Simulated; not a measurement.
# Two states of WO$_{2}$

```
W O
1.0
     4.62410    0.00000    0.00000
     0.00000    4.62410    0.00000
     0.00000    0.00000    3.03966
W O
2 4
Direct
  0.00000 0.00000 0.00000
  0.50000 0.50000 0.50000
  0.30400 0.30400 0.00000
  0.69600 0.69600 0.00000
  0.80400 0.19600 0.50000
  0.19600 0.80400 0.50000
```

The numbers come from plane-wave PAW DFT: r2SCAN, 500 eV, 4×4×6 (shifted by 0, 0, 0.5 steps) k points, fermi-dirac occupations (width 0.1 eV). Nothing was relaxed.

State A: W1 up, W2 down (collinear spin). State B: W1 up, W2 up (collinear spin).

Problem. Which state is lower, and how do they differ?

Solution. State B is lower by 14.1 meV an atom at zero smearing; in free energy at this smearing B lies -11.4 meV an atom from A.

```
state  free energy (meV/atom)  largest moment in a small sphere (μB)  net moment (μB/cell)  gap on mesh (eV)  pressure (GPa)  largest force (eV/Å)
    A                    11.4                                   0.40                  0.00             metal            14.8                  1.28
    B                     0.0                                   0.92                  3.83             metal            21.6                  0.71
```

Origin: a known structure type with other elements, at an estimated volume, so it need not be a known compound. Caveats: the k mesh is coarse if the cell is a metal; atoms or cell far from equilibrium.

Time and hardware: of two timed runs behind this (inputs of 6 atoms), the shorter took 53 s of wall time and the longer 69 s, on one thread (processor not recorded). The program was a development build.
